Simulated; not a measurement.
System: NaI (rock salt type), 2 atoms in the cell.

```
Na I
1.0
     0.00000    3.26500    3.26500
     3.26500    0.00000    3.26500
     3.26500    3.26500    0.00000
Na I
1 1
Direct
  0.00000 0.00000 0.00000
  0.50000 0.50000 0.50000
```

The calculation used r²SCAN, all-electron LAPW, point nucleus.

k-mesh 6×6×6 Γ-centred; Fermi–Dirac smearing of 0.02 eV; no spin polarisation; no spin–orbit coupling.

Q: How large is the gap on this mesh, is it direct, and where do the band edges lie (fractions of the reciprocal vectors of this cell)?

A: 4.35 eV, direct at (0.000, 0.000, 0.000).

Q: List the levels near the gap at (0.000, 0.000, 0.000), (0.000, 0.000, 0.167), (0.000, 0.167, 0.167), (0.000, 0.167, 0.333), (0.000, 0.167, -0.167), in eV from the top of the valence band (v1 is the highest filled band, c1 the lowest empty one).

A: 
```json
{"k": "(0.000, 0.000, 0.000)", "v4": "-11.28", "v3": "0.00", "v2": "0.00", "v1": "0.00", "c1": "4.35", "c2": "8.54", "c3": "8.54"}
{"k": "(0.000, 0.000, 0.167)", "v4": "-11.20", "v3": "-0.68", "v2": "-0.07", "v1": "-0.07", "c1": "5.12", "c2": "8.04", "c3": "8.74"}
{"k": "(0.000, 0.167, 0.167)", "v4": "-11.18", "v3": "-0.67", "v2": "-0.20", "v1": "-0.20", "c1": "5.40", "c2": "7.52", "c3": "8.70"}
{"k": "(0.000, 0.167, 0.333)", "v4": "-11.06", "v3": "-1.40", "v2": "-0.40", "v1": "-0.36", "c1": "6.14", "c2": "7.39", "c3": "7.90"}
{"k": "(0.000, 0.167, -0.167)", "v4": "-11.10", "v3": "-1.19", "v2": "-0.46", "v1": "-0.11", "c1": "6.02", "c2": "7.69", "c3": "8.27"}
```

Spin–orbit coupling is left out; with heavy elements it can shift the gap and split levels by tenths of an eV. Semilocal functionals give gaps that mostly lie well below measured ones.
